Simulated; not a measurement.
The calculation used DFT PBE, scalar-relativistic, plane waves, PAW. Settings: cutoff 420 eV, Γ-centred meshes spaced at most about 0.3 Å⁻¹ (2π included), Gaussian smearing. Spin is collinear in cells that carry moments; the others ran without spin or lost their moments.

Temperature and zero-point effects are left out.

Two relaxed structures of Mg2NiS3:

A. (parallel moments up to 1.3 μB)

```
CELL_PARAMETERS angstrom
3.62622 0.00000 0.00000
-1.81311 3.14040 0.00000
0.00000 0.00000 8.75792
ATOMIC_POSITIONS crystal
Mg 0.33333 0.66667 0.67390
Mg 0.66667 0.33333 0.32610
Ni 0.00000 0.00000 0.00000
S 0.00000 0.00000 0.50000
S 0.33333 0.66667 0.14859
S 0.66667 0.33333 0.85141
```

B. (no moments)

```
CELL_PARAMETERS angstrom
7.56769 -1.86747 0.00000
7.56769 1.86747 0.00000
-1.78963 0.00000 7.13342
ATOMIC_POSITIONS crystal
Mg 0.32978 0.34506 0.16904
Mg 0.34506 0.32978 0.66904
Mg 0.65494 0.67022 0.33096
Mg 0.67022 0.65494 0.83096
Ni 0.00000 0.00000 0.00000
Ni 0.00000 0.00000 0.50000
S 0.15561 0.15903 0.07843
S 0.15903 0.15561 0.57843
S 0.64454 0.35546 0.25000
S 0.35546 0.64454 0.75000
S 0.84097 0.84439 0.42157
S 0.84439 0.84097 0.92157
```

**Question.** Which form is favoured at zero pressure, and by what margin per atom?

**Answer.** B is lower, by 24 meV/atom. A has Mg and Ni ordered on rock salt sites, space group P-3m1 (No. 164), 16.6 Å³/atom and a gap of 0.20 eV on its mesh; B has Mg and Ni ordered on rock salt sites, space group C2/c (No. 15), 16.8 Å³/atom and a gap of 0.10 eV. Counting S atoms around Mg and Ni (those within 1.25 times the shortest such distance or 1.15 times the sum of covalent radii), A has Mg 6, Ni 6 and B has Mg 6, Ni 4. Their magnetic states differ too. Origin: A, invented; B, invented, then shaken at random and relaxed again.

Kohn–Sham gaps at this level usually fall short of measured ones. No Hubbard U is applied to the 3d shell of Ni. Another magnetic order may lie lower. Cells relaxed within their symmetry can be saddle points.
